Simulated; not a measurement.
The calculation used DFT PBE, scalar-relativistic, plane waves, PAW. Settings: cutoff 420 eV, Γ-centred meshes spaced at most about 0.3 Å⁻¹, and about 0.25 Å⁻¹ or finer for metals (2π included), Gaussian smearing. No spin polarisation.

All energies are static (0 K, no zero-point motion).

Two relaxed structures of Al₄VN₂:

A.

```
CELL_PARAMETERS angstrom
-1.39818 1.39818 10.59034
1.39818 -1.39818 10.59034
1.39818 1.39818 -10.59034
ATOMIC_POSITIONS crystal
Al 0.40850 0.40850 0.00000
Al 0.79728 0.79728 0.00000
Al 0.59150 0.59150 0.00000
Al 0.20272 0.20272 0.00000
V 0.00000 0.00000 0.00000
N 0.89453 0.89453 0.00000
N 0.10547 0.10547 0.00000
```

B.

```
CELL_PARAMETERS angstrom
2.99997 0.00000 0.00000
-1.49998 2.59805 0.00000
0.00000 0.00000 12.07765
ATOMIC_POSITIONS crystal
Al 0.66667 0.33333 0.38422
Al 0.33333 0.66667 0.16690
Al 0.33333 0.66667 0.61578
Al 0.66667 0.33333 0.83310
V 0.00000 0.00000 0.00000
N 0.33333 0.66667 0.32313
N 0.66667 0.33333 0.67687
```

Question: Which would you expect to be lower, and how large is the difference?

Answer: B is lower, by 171 meV/atom. A has space group I4/mmm (No. 139), 11.8 Å³/atom and no gap on its mesh; B has space group P-3m1 (No. 164), 13.4 Å³/atom and no gap. Counting Al or V atoms around N (for each partner element, those within 1.25 times its shortest distance or 1.15 times the sum of covalent radii, where it is the nearest in units of that sum or under 1.3), A has N 6 and B has N 4. The lower one is the more open, so pressure narrows the difference. In A, around Al on its first site lie 4 N at 2.00 Å, 4 V at 2.77 Å, 4 Al at 2.80 Å and 4 Al at 3.08 Å; V is surrounded by 2 N at 2.23 Å, 8 Al at 2.77 Å and 4 V at 2.80 Å; N has 5 Al at 2.00–2.06 Å and 1 V at 2.23 Å; 1 more site not described. In B, Al on its first site has 3 N at 1.88 Å and 12 Al at 3.00–3.29 Å; V has 6 Al at 2.66 Å and 6 V at 3.00 Å; around N lie 4 Al at 1.88–1.89 Å; 1 more site not described. Both come from invented guesses.

A magnetic state wasn't ruled out in cells without spin, among them I4/mmm, P-3m1. Cells relaxed within their symmetry can be saddle points.
